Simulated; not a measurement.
Level of theory: DFT PBE, scalar-relativistic, plane waves, PAW. Several structures of NbCr2 were relaxed, and the powder pattern of one of them was computed from 10° to 70° in 2θ (λ = 1.5406 Å; lines under 1 % are left out).

Cu Kα1 powder pattern (kinematic, no thermal factors).
| 2θ (°) | relative intensity |
| --- | --- |
| 25.14 | 13 |
| 39.52 | 100 |
| 44.30 | 66 |
| 51.61 | 2 |
| 60.85 | 26 |
| 62.32 | 7 |
| 68.30 | 2 |

Question: Which structure gives it?
A.

Space group P6/mmm (No. 191). a = 4.086 Å, b = 4.086 Å, c = 2.977 Å, α = 90.00°, β = 90.00°, γ = 120.00°
```
atom  site  symmetry       x       y       z
  Nb    1a     6/mmm  0.0000  0.0000  0.0000
  Cr    2d      -6m2  0.3333  0.6667  0.5000
```

B.

Space group P6_3/mmc (No. 194). a = 2.820 Å, b = 2.820 Å, c = 12.540 Å, α = 90.00°, β = 90.00°, γ = 120.00°
| atom | site | symmetry | x | y | z |
| --- | --- | --- | --- | --- | --- |
| Nb | 2c | -6m2 | 0.3333 | 0.6667 | 0.2500 |
| Cr | 4f | 3m. | 0.3333 | 0.6667 | 0.5634 |

C.

Space group P-3m1 (No. 164). a = 4.217 Å, b = 4.217 Å, c = 2.687 Å, α = 90.00°, β = 90.00°, γ = 120.00°
| atom | site | symmetry | x | y | z |
| --- | --- | --- | --- | --- | --- |
| Nb | 1a | -3m. | 0.0000 | 0.0000 | 0.0000 |
| Cr | 2d | 3m. | 0.3333 | 0.6667 | 0.3405 |

Answer: A. Its strongest line, at 2θ = 39.52°, has d = λ/(2 sin θ) = 2.278 Å and is the (1 0 1) reflection of the conventional P6/mmm cell with a = 4.086 Å, c = 2.977 Å. The others have their strongest lines at 42.9° (B); 41.7° (C).

The cells needn't be stable.
